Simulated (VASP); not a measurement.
# C₃O₂: excitations by TDDFT

C₃O₂, molecule in box, 5 atoms in the cell. PBE0, TDDFT by the Casida equation; PAW potentials O, C (PBE set).

Kernel: hybrid exchange, triplet.

## Input

INCAR.step1:
```
SYSTEM = C3O2
PREC = Accurate
ENCUT = 400
ISMEAR = 0
SIGMA = 0.02
EDIFF = 1E-5
LASPH = .True.
LWAVE = .True.
LCHARG = .False.
NBANDS = 52
```

INCAR.step2:
```
SYSTEM = C3O2
PREC = Accurate
ENCUT = 400
ISMEAR = 0
SIGMA = 0.02
EDIFF = 1E-7
LASPH = .True.
LWAVE = .True.
LCHARG = .False.
LOPTICS = .True.
ALGO = Normal
NBANDS = 52
NEDOS = 2000
CSHIFT = 0.1
GGA = PE
LHFCALC = .True.
AEXX = 0.25
ISTART = 1
PRECFOCK = Fast
HFRCUT = -1
```

INCAR.step3:
```
SYSTEM = C3O2
PREC = Accurate
ENCUT = 400
ISMEAR = 0
SIGMA = 0.02
EDIFF = 1E-7
LASPH = .True.
LWAVE = .False.
LCHARG = .False.
ALGO = TDHF
NBANDS = 52
NBANDSO = 12
NBANDSV = 36
IBSE = 2
NBSEEIG = 6
LHARTREE = .True.
LADDER = .True.
LFXC = .True.
ENCUTGW = 150
GGA = PE
LHFCALC = .True.
AEXX = 0.25
ISTART = 1
PRECFOCK = Fast
HFRCUT = -1
ANTIRES = 0
OMEGAMAX = 25
CSHIFT = 0.15
NOMEGA = 1000
LTRIPLET = .True.
```

KPOINTS:
```
k-points
0
Gamma
  1 1 1
```

POSCAR:
```
C3O2
1.0
   13.1000000000      0.0000000000      0.0000000000
    0.0000000000     13.1000000000      0.0000000000
    0.0000000000      0.0000000000     13.1000000000
O C
2 3
Direct
    0.5228580153      0.3433526727      0.5962748110
    0.4772625954      0.6566580101      0.4037099224
    0.5119343511      0.4179175597      0.5504503835
    0.4998961832      0.4999938956      0.5000152629
    0.4880488550      0.5820778620      0.4495496202
```

Commands (each step's output is kept before the next begins):
```
cat potpaw_PBE.64/O/POTCAR potpaw_PBE.64/C/POTCAR > POTCAR
cp INCAR.step1 INCAR
mpirun -np 4 vasp_gam > vasp.out
cp INCAR.step2 INCAR
mpirun -np 4 vasp_gam > vasp.out
cp INCAR.step3 INCAR
mpirun -np 4 vasp_gam > vasp.out
```

## Result

- First excitation (eV): 4.39
- Binding of the first excitation (eV): 2.215

Lowest excitations:

| Energy (eV) |
|---|
| 4.391 |
| 4.470 |
| 4.471 |
| 4.550 |
| 6.981 |
| 6.981 |
| 8.052 |
| 8.053 |

Make-up of the lowest excitation on this mesh:

| k point | From band | To band | Share |
|---|---|---|---|
| 0.000 0.000 0.000 | 12 | 13 | 0.50 |
| 0.000 0.000 0.000 | 11 | 14 | 0.50 |
| 0.000 0.000 0.000 | 11 | 13 | 0.00 |
| 0.000 0.000 0.000 | 12 | 14 | 0.00 |
| 0.000 0.000 0.000 | 8 | 13 | 0.00 |
| 0.000 0.000 0.000 | 7 | 14 | 0.00 |

The lowest pair of one-particle levels lies at 6.606 eV and the first excitation at 4.391 eV, 2.215 eV lower.

Half of the first excitation's weight sits on 1 of 345 pairs.

Limits: The strengths that the program prints for triplets aren't physical; they are zero without spin-orbit coupling.

VASP 6.6.1 took 141 s on 4 cores (Intel Xeon 6975P-C (Granite Rapids)), a shared host.
